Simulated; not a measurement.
input.yaml

```yaml
crystal:
  lattice:
    - [0.0, 2.671453275, 2.671453275]
    - [2.671453275, 0.0, 2.671453275]
    - [2.671453275, 2.671453275, 0.0]
  atoms:
    - { symbol: Ca, position: [0.0, 0.0, 0.0] }
hamiltonian:
  xc: lda
  pseudopotentials:
    kind: paw
    paw:
      Ca: "pseudopotentials/Ca.paw"
basis:
  ecutwfc: 420
  fft_grid_basis: typed
kpoints:
  mp_grid: { grid: [10, 10, 10], shift: [0, 0, 0] }
magnetization:
  spin_polarized: false
scf:
  occupations: { method: methfessel_paxton, width: 0.01 }
  lower_state_search: "off"
output:
  stress: true
  write_density: true
  write_potential: true
  elf: true
  volumetric_format: npy
```

Terminal output

```
Warning: the record states the generating functional pbe (its physics header spells it `PBE`), which answers neither for hamiltonian.xc's functional nor for the lda family's — results may be inconsistent (PPs are generated against a specific XC)
Engine: dft, x86_64-unknown-linux-gnu
Pseudopotentials: kind: paw
Pseudopotential: Ca, paw, valence charge 10, recommended cutoff 420 eV (normal) 
Functional definition: SPW92
  exchange = slater_x
  correlation = pw_c
Crystal: 1 atoms, lattice volume = 38.131 Å³
Basis set: ecut = 420 eV, 725 PW (Γ)
Bands: 9, of which v1, the nominal top of the filled ones, is band 5 counted from 1 (4 counted from 0)
Symmetry: 48 space group operations
Space group: Fm-3m (ITA 225), of the structure as read, at distance tolerance 3.4e-5 Å
k-points: 47 of 1000
Non-local potential: Ca, projectors of the file, l = 0: 3, l = 1: 2, l = 2: 2
PAW form: soft (Blöchl's): semilocal exchange-correlation on the pseudo side does not see the compensation charge
PAW frozen core: Ca, regenerated for the run's functional, and the local potential with it (the file was generated under x = pbe(κ = 0.804, μ = 0.2195149727645171), c = pbe(β = 0.06672455060314922))
PAW one-centre angular grid: Ca, 110 points (default); XC on 64 Gauss nodes
Initial density: superposition of atomic densities (neutral atoms: chi_scale 0, normalization atom), corrected by the library's trained network
Initial wavefunctions: pseudopotential atomic-orbital guess
Functional: x = slater, c = lda
SCF iter   1: F=—  HF=-1772.603628 eV  |F-HF|=—  |Δ(HF+E_count)|=         —  Δρ=3.85e-3  dr2=2.65e-3  ethr=1.77e-3  ⟨swp⟩=6.2  Hψ=3555  notcnv=0
SCF iter   2: F=—  HF=-1772.603296 eV  |F-HF|=—  |Δ(HF+E_count)|=   3.32e-4  S|Δr|=    0.00e0  Δρ=1.77e-3  dr2=4.08e-4  ethr=2.65e-5  ⟨swp⟩=3.0  Hψ=1214  notcnv=0
SCF iter   3: F=—  HF=-1772.603403 eV  |F-HF|=—  |Δ(HF+E_count)|=   1.07e-4  S|Δr|=    0.00e0  Δρ=4.16e-4  dr2=2.56e-5  ethr=4.08e-6  ⟨swp⟩=1.0  Hψ=423  notcnv=0
SCF iter   4: F=—  HF=-1772.603412 eV  |F-HF|=—  |Δ(HF+E_count)|=   8.29e-6  S|Δr|=    0.00e0  Δρ=1.73e-5  dr2=6.17e-8  ethr=1.00e-9  ⟨swp⟩=7.3  Hψ=2346  notcnv=0
SCF iter   5: F=-1772.603412 eV  HF=-1772.603412 eV  |F-HF|=2.16e-10  |Δ(HF+E_count)|=  9.14e-10  S|Δr|=    0.00e0  Δρ=1.54e-6  dr2=4.83e-10  ethr=6.17e-10  ⟨swp⟩=4.7  Hψ=1983  notcnv=0
SCF 1 converged in 5 iterations: F = -1772.603412 eV  dr2 = 4.83e-10
SCF converged after 5 iterations
Stability not checked: this state was not tested for a lower state beside it, because cold or Methfessel-Paxton smearing, or corrected tetrahedra, fill the levels in a way that the test cannot read (fill_not_monotonic; see scf.lower_state_search)
Free energy (F): -1772.603412 eV
Harris-Foulkes:  -1772.603412 eV  (|F-HF|=2.16e-10)
Internal energy: -1772.603384 eV  (E = F + TS)
E sigma→0 (E₀):  -1772.603405 eV
Entropy (-TS):   -0.000028 eV (-0.028 meV/atom)
Fermi energy:    5.493636 eV
--- Per-component energies (eV) ---
  E_band       = -166.826166
  E_kinetic    = 275.920555
  E_local      = -820.385230  (includes V_loc(G=0)·N_el)
  E_nonlocal   = 67.257816
  E_hartree    = 272.386301
  E_xc         = -134.029259
  E_vxc        = -168.443584  (∫ρ·V_xc dr)
  E_paw        = -816.204581  (= ΣΔE_a)
  E_vpaw       = -65.947761  (= ΣTr[D̂ρ^β])
  E_aug_tail   = -0.000005  (compensation charges beyond the density's cutoff)
  E_ewald      = -617.832146
  E_core_change = 0.283166  (= ΣΔE_core)
  E_smearing   = -0.000028  (= −TS)
  E_closure    = 0.000000  (closes the sum)
  Σ components = -1772.603412   (vs F -1772.603412, Δ=0.00e0)
--- Stress (GPa, compression-positive) ---
       -0.078517      -0.000000       0.000000
        0.000000      -0.078517       0.000000
        0.000000       0.000000      -0.078517
  P = ⅓ Tr σ = -0.0785 GPa (-0.785 kbar)
--- Band table (eV; the first three rows and the last of 47) ---
  k-point 0: bands = ["-35.9663", "-17.1040", "-17.1040", "-17.1040", "1.2687", "7.8080", "7.8080", "7.8080", "9.0061"]
  k-point 1: bands = ["-35.9642", "-17.1242", "-17.1067", "-17.1067", "1.4552", "7.6157", "7.8781", "7.8781", "8.9470"]
  k-point 2: bands = ["-35.9584", "-17.1766", "-17.1137", "-17.1137", "1.9924", "7.1456", "7.9782", "7.9782", "8.9211"]
  k-point 46: bands = ["-35.9357", "-17.2571", "-17.2202", "-17.1806", "5.4917", "6.0731", "6.2949", "8.3332", "9.9888"]
```

Launched by

```sh
dft run input.yaml --threads 2 --pin off --max-ram 5120MiB --backend cpu --events-out ev --progress --plain --runs-dir out
```

On 2 threads of Intel(R) Xeon(R) 6975P-C (Granite Rapids) (shared host) this took about 0.44 s of wall time and 0.72 s of CPU time, with 0.34 GiB at the peak.
